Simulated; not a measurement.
Here is a calculation.

File input.yaml:

```yaml
crystal:
  lattice:
    - [3.1754955, 0.0, 0.0]
    - [0.0, 3.1754955, 0.0]
    - [0.0, 0.0, 4.64953187]
  atoms:
    - { symbol: Cu, position: [0.0, 0.0, 0.0] }
    - { symbol: Cu, position: [0.5, 0.5, 0.0] }
    - { symbol: O, position: [0.5, 0.0, 0.267] }
    - { symbol: O, position: [0.0, 0.5, 0.733] }
hamiltonian:
  xc: lda
  pseudopotentials: { kind: paw }
kpoints:
  mp_grid: { grid: [8, 8, 6] }
scf:
  occupations: { method: fermi_dirac, width: 0.05 }
output:
  forces: true
  stress: true
  eigenvalues: true
relax:
  f_tol: 0.01
  max_steps: 40
  cell: { stress_tol: 0.05 }
```

Potentials or basis: built-in PAW.

Launch:

```bash
$ dft run input.yaml --threads 2 --pin off --max-ram 5632MiB --backend cpu --events-out ev --progress --plain --runs-dir out
```

Task: Estimate the relaxed volume.

Result: 11.07 Å³/atom.

Task: Predict the relaxed cell.

Result: a = 3.796 Å, b = 3.796 Å, c = 3.072 Å, α = 90.00°, β = 90.00°, γ = 90.00°.

Task: Predict the band gap on the k mesh.

Result: None (metal or under the smearing width).

Step by step:
| step | energy change (eV) | largest force (eV/Å) | volume (Å³) |
| --- | --- | --- | --- |
| 1 | 0.0000 | 1.7020 | 46.88 |
| 2 | -0.5244 | 1.3845 | 47.20 |
| 3 | -1.0152 | 0.8221 | 47.38 |
| 4 | -1.3792 | 0.6611 | 48.55 |
| 5 | -1.5506 | 0.4293 | 47.04 |
| 6 | -1.7114 | 0.4793 | 45.28 |
| 7 | -1.9369 | 0.7087 | 43.50 |
| 8 | -2.1307 | 0.8254 | 41.75 |
| 9 | -2.3157 | 0.5103 | 39.73 |
| 10 | -2.4123 | 0.2424 | 42.08 |
| 11 | -2.4324 | 0.0019 | 43.17 |
| 12 | -2.4396 | 0.0003 | 43.57 |
| 13 | -2.4396 | 0.0021 | 43.59 |
| 14 | -2.7391 | 0.0102 | 43.59 |
| 15 | -2.7946 | 0.0175 | 43.98 |
| 16 | -2.7950 | 0.0060 | 44.69 |
| 17 | -2.7984 | 0.0025 | 44.20 |
| 18 | -2.7977 | 0.0005 | 44.33 |
| 19 | -2.8022 | 0.0005 | 44.33 |
| 20 | -2.8027 | 0.0003 | 44.26 |
| 21 | -2.8024 | 0.0003 | 44.26 |

Caveat: the plane-wave basis is chosen anew once the cell has moved, so the energies of steps on either side of that aren't comparable; the pressure holds a Pulay correction of +0.8 GPa for the finite cutoff; the run has no spin polarisation; semilocal functionals often make such compounds metallic where correlation or magnetic order opens a gap, which also shifts bond lengths; the PAW data sets come from PBE, with cores solved anew for the run's functional, which leaves a small shift of forces and pressure. With open d or f shells a metallic result of LDA can be an artefact of self-interaction; +U or a hybrid may open a gap.

Run time: the LDA cell relaxation behind this (4 atoms in its input) needed 68 s (wall time) on 2 threads of Arm Neoverse V1, with a peak memory of 0.36 GiB. The host was shared with other jobs. The program was a development build.
